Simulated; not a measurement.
Relaxing MnHg

These are results of an electronic-structure code, DFT PBE, scalar-relativistic, plane waves, PAW, not measurements. Cutoff 420 eV, Γ-centred k mesh, Gaussian smearing, collinear spin, first started from parallel moments.

MnHg was placed on the zinc blende structure type (F-43m, No. 216), with Mn in place of Zn, Hg in place of S, at a guessed volume.

```yaml
crystal:
  lattice:
    - [0.00000, 2.67345, 2.67345]
    - [2.67345, 0.00000, 2.67345]
    - [2.67345, 2.67345, 0.00000]
  atoms:
    - { symbol: Mn, position: [0.00000, 0.00000, 0.00000] }
    - { symbol: Hg, position: [0.75000, 0.75000, 0.75000] }
```

Cell and atoms relax at zero pressure; the relaxation can't lower the symmetry of the start. After a coarse first stage the cell is made exact in the group found at 0.06 Å.

Formation energies are uncorrected and refer to the elements' standard structures at the same level.

Task: What does it relax into?

Result: It keeps F-43m (No. 216). The result has the zinc blende structure. Conventional cell: a = 6.209 Å. Around Mn lie 4 Hg at 2.69 Å; Hg is coordinated by 4 Mn at 2.69 Å.

```cif
data_structure
_symmetry_space_group_name_H-M 'F-43m'
_symmetry_Int_Tables_number 216
_cell_length_a 6.2092
_cell_length_b 6.2092
_cell_length_c 6.2092
_cell_angle_alpha 90.000
_cell_angle_beta 90.000
_cell_angle_gamma 90.000
_cell_volume 239.40
loop_
_atom_site_label
_atom_site_type_symbol
_atom_site_symmetry_multiplicity
_atom_site_Wyckoff_symbol
_atom_site_fract_x
_atom_site_fract_y
_atom_site_fract_z
_atom_site_occupancy
Mn1 Mn 4 a 0.00000 0.00000 0.00000 1
Hg1 Hg 4 c 0.25000 0.25000 0.25000 1
```

Task: What are its volume, energy, gap and moment?

Result: The volume per atom is 29.92 Å³ and the density is 7.09 g/cm³. The energy over the elements is 0.99 eV/atom, the gap on the 16×16×16 mesh is 0 eV (a metal) and the net moment per atom is 2.19 μB. The largest site moment is 4.14 μB.

The final run used a 16×16×16 mesh on its 2-atom cell and 0.10 eV smearing. For metals, differences of a few meV/atom aren't resolved. Spin–orbit coupling is left out. A structure relaxed within its symmetry needn't be a true minimum. The steps took of the order of 5 core-minutes in all.